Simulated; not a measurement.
# Pd2PtS3 polymorphs, one row open

Theory: DFT PBE, scalar-relativistic, plane waves, PAW. All cells share a 420 eV cutoff and Γ-centred k meshes spaced at most about 0.3 Å⁻¹ (about 0.25 or finer for metals, 2π included). No spin polarisation.

All energies are static (0 K, no zero-point motion). Rows are sorted by volume; energies count from the lowest form computed. Coordination counts S atoms around Pd and Pt (those within 1.25 times the shortest such distance or 1.15 times the sum of covalent radii; the shortest distance is added where it is long for a bond).

| row | form | source | atoms | coordination | V (Å³/atom) | gap on mesh (eV) | ΔE (meV/atom) |
| --- | --- | --- | --- | --- | --- | --- | --- |
| 1 | P4/mmm | invented | 6 | Pd 8, Pt 8 | 15.1 | 0 | 0 |
| 2 | P6/mmm | invented | 6 | Pd 2, Pt 2 | 16.1 | 0 | 42 |
| 3 | I4/mmm | invented | 6 | Pd 2, Pt 4 | 17.8 | 0 | 53 |
| 4 | P6/mmm | invented | 6 | Pd 6, Pt 12 from 3.6 Å | 18.8 | 0 | ? |
| 5 | R-3m | invented | 6 | Pd 3, Pt 6 | 19.4 | 0 | 108 |

The cell of row 4:

```
CELL_PARAMETERS angstrom
6.31420 0.00000 0.00000
-3.15710 5.46826 0.00000
0.00000 0.00000 3.26120
ATOMIC_POSITIONS crystal
Pd 0.33333 0.66667 0.50000
Pd 0.66667 0.33333 0.50000
Pt 0.00000 0.00000 0.50000
S 0.00000 0.50000 0.00000
S 0.50000 0.00000 0.00000
S 0.50000 0.50000 0.00000
```

Problem. Estimate the missing energy, and say where the row ranks.

Solution. 0.49 eV/atom, which puts it above row 5, the highest in the table. Counting S atoms around Pd and Pt, row 4 has Pd 6, Pt 12 from 3.6 Å and the lowest form (row 1) has Pd 8, Pt 8.

An observed structure of this formula, if there is one, may be missing.

Spin–orbit coupling, which can matter for Pt, is left out. Cells relaxed within their symmetry can be saddle points. Some candidate types were left out of the draw beforehand, so a known form may be missing.
